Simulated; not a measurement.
Method: DFT PBE, scalar-relativistic, plane waves, PAW. All cells share a 420 eV cutoff and Γ-centred k meshes spaced about 0.3 Å⁻¹ or finer (0.25 for metals, 2π included). No spin polarisation.

Temperature and zero-point effects are left out.

Two forms of WS2F were relaxed alike.

1. Space group P4/mmm (No. 123), tetragonal, a = 4.635 Å, c = 4.080 Å. Around W lie 2 F at 2.04 Å and 4 S at 2.32 Å; around S lie 2 W at 2.32 Å; around F lie 2 W at 2.04 Å.

2. Space group P4/nmm (No. 129), tetragonal, a = 4.869 Å, c = 7.877 Å. W has 1 F at 1.99 Å, 1 S at 2.12 Å and 4 S at 2.50 Å; around S on a site of symmetry 4mm lies 1 W at 2.12 Å; S on a site of symmetry -4m2 is surrounded by 4 W at 2.50 Å and 4 F at 2.83 Å; around F lie 1 W at 1.99 Å and 4 S at 2.83 Å.

Task: Which would you expect to be lower, and how large is the difference?

Result: Cell 1 is lower, by 20 meV/atom. Cell 1 has space group P4/mmm (No. 123), 21.9 Å³/atom and no gap on its mesh; cell 2 has space group P4/nmm (No. 129), 23.3 Å³/atom and no gap. Counting F or S atoms around W (for each partner element, those within 1.25 times its shortest distance or 1.15 times the sum of covalent radii, where it is the nearest in units of that sum or under 1.3; a plus sign parts groups by distance over the sum of covalent radii), cell 1 has W 6 and cell 2 has W 1+5. Both come from trial cells of a structure search, whose lowest cell (Cmcm, 29.5 Å³/atom) lies 271 meV/atom below the lower of the two.

The k mesh leaves some 4 meV/atom of noise in the energy of each metallic cell. No dispersion correction is applied, so the spacing and binding between layers, chains or molecules are poorly described (P4/nmm), and this can change margins and order among such cells. These runs have no spin–orbit coupling, which can matter for W. In P4/mmm an odd number of electrons in the primitive cell allows no gap without spin; a larger cell or a magnetic state could open one. A magnetic state wasn't ruled out in cells without spin, among them P4/nmm. Cells relaxed within their symmetry can be saddle points. Some structure types and database cells were kept out of the candidates from the start, so a known form may be missing.

Time and hardware: 3 of the runs behind this (PBE cell relaxation; inputs of 4 to 8 atoms) needed 43 s to 4.9 min of wall time each, on one thread of Arm Neoverse V1. Launch command: `dft run input.yaml --threads 1 --pin off --max-ram 2560MiB --backend cpu --events-out ev --progress --plain --runs-dir out`. The hosts were shared with other jobs. The program was a development build.
